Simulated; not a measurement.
**Cu started in the widest void in wurtzite AlN, 97 atoms, charge +1**

All numbers come from an electronic-structure code (PAW, plane waves, no spin–orbit coupling) at the single k point (¼, ¼, ¼) without its symmetry partners. The atoms were relaxed with PBEsol in a fixed cell; other functionals are single points on those atoms unless said otherwise. The valence top and gap of the host come from its small cell on a dense mesh, with the band extrema sought between the mesh points, lined up by the mean potential, PBEsol gap 4.09 eV, HSE06 gap 5.54 eV. The charge correction uses an assumed dielectric constant of 8.5.

Cell: a = 9.341 Å, b = 10.787 Å, c = 9.967 Å, α = 90.00°, β = 90.00°, γ = 90.00°.

Nearest atoms after relaxation, from the placed atom (for vacancies from the middle of the vacant sites): N at 1.95 Å, N at 1.95 Å, N at 1.95 Å, Al at 2.30 Å, Al at 2.31 Å, Al at 2.31 Å, Al at 2.34 Å, Al at 2.34 Å.

Chemical potentials μ are those of reference phases of the elements at zero temperature by the same functional (the usual solids, diamond for C, grey Sn, and the molecules H2, N2, O2, F2, Cl2, Br2 and S8).

| functional | E(defect) − E(host) − Σ nμ + q·E_VBM (eV) | monopole (eV) | alignment (eV) | formation energy at E_F = VBM (eV) | moment (μB) | wall time, shared host |
| --- | --- | --- | --- | --- | --- | --- |
| PBEsol | 2.36 | 0.24 | 0.18 | 2.78 | 0 (no spin) | 51 s on 7 threads of Neoverse-V2 (relaxation) |

(1) Estimate the formation energy and moment that HSE06 gives on these atoms.

HSE06 one-electron levels near the gap (the ten most localised at most), from the host's valence top, not corrected for the charge's images:

```
level (eV)  spin  filling  atoms sharing it  element of the atom with most weight
     -0.26  both     2.00              48.1                                spread
     -0.14  both     2.00              48.8                                spread
      0.15  both     2.00               6.2                                    Cu
      0.19  both     2.00               7.0                                    Cu
```

All elements are taken at their own reference at once; growth conditions shift these energies, within the limits that competing phases set.

The runs had no spin; a d shell or close levels can favour a state with a moment.

One k point and a cell of this size can leave errors of several tenths of an eV in such numbers.

## Answers

(1) 2.14 eV at E_F = VBM (1.72 eV before the monopole term 0.24 eV and the alignment 0.18 eV), moment 0 (no spin).
